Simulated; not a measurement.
Theory: DFT PBE, scalar-relativistic, plane waves, PAW. Settings: cutoff 420 eV, Γ-centred meshes spaced at most about 0.3 Å⁻¹, and about 0.25 Å⁻¹ or finer for metals (2π included), Gaussian smearing. No spin polarisation in the final relaxations.

All energies are static (0 K, no zero-point motion).

Two forms of B3Rh were relaxed alike.

1.

Space group Pm-3m (No. 221). a = 4.031 Å, b = 4.031 Å, c = 4.031 Å, α = 90.00°, β = 90.00°, γ = 90.00°
| atom | site | symmetry | x | y | z |
| --- | --- | --- | --- | --- | --- |
| B | 3d | 4/mm.m | 0.5000 | 0.0000 | 0.0000 |
| Rh | 1a | m-3m | 0.0000 | 0.0000 | 0.0000 |

2.

Space group P-6m2 (No. 187). a = 2.908 Å, b = 2.908 Å, c = 4.597 Å, α = 90.00°, β = 90.00°, γ = 120.00°
```csv
atom,site,symmetry,x,y,z
B,1e,-6m2,0.6667,0.3333,0.0000
B,2h,3m.,0.3333,0.6667,0.8272
Rh,1f,-6m2,0.6667,0.3333,0.5000
```

Question: Which would you expect to be lower, and how large is the difference?

Answer: Cell 2 is lower, by 1.19 eV/atom. Cell 1 has the anti-ReO3 type, space group Pm-3m (No. 221), 16.4 Å³/atom and a gap of 0.79 eV on its mesh; cell 2 has space group P-6m2 (No. 187), 8.4 Å³/atom and no gap. Counting B atoms around Rh (those within 1.25 times the shortest such distance or 1.15 times the sum of covalent radii), cell 1 has Rh 6 and cell 2 has Rh 8. Cell 2 holds B–B nets (shortest 1.59 Å); in cell 1 the shortest B–B distance is 2.85 Å. The denser one is the lower, and pressure would at first widen the difference. In cell 1, around B lie 2 Rh at 2.02 Å; Rh has 6 B at 2.02 Å. In cell 2, around B on a site of symmetry -6m2 lie 6 B at 1.86 Å and 2 Rh at 2.30 Å; B on a site of symmetry 3m is surrounded by 1 B at 1.59 Å, 3 B at 1.86 Å and 3 Rh at 2.25 Å; around Rh lie 8 B at 2.25–2.30 Å. Both come from invented guesses.

Kohn–Sham gaps at this level usually fall short of measured ones. Cells relaxed within their symmetry can be saddle points.

Run times: of two of the runs behind this (PBE cell relaxation; inputs of 4 atoms), the shorter took 3.8 s of wall time and the longer 46 s, on one thread of Intel Xeon Platinum 8375C (Ice Lake). Launch command: `dft run input.yaml --threads 1 --pin off --max-ram 2560MiB --backend cpu --events-out ev --progress --plain --runs-dir out`. The hosts were shared, and the program was a development build.
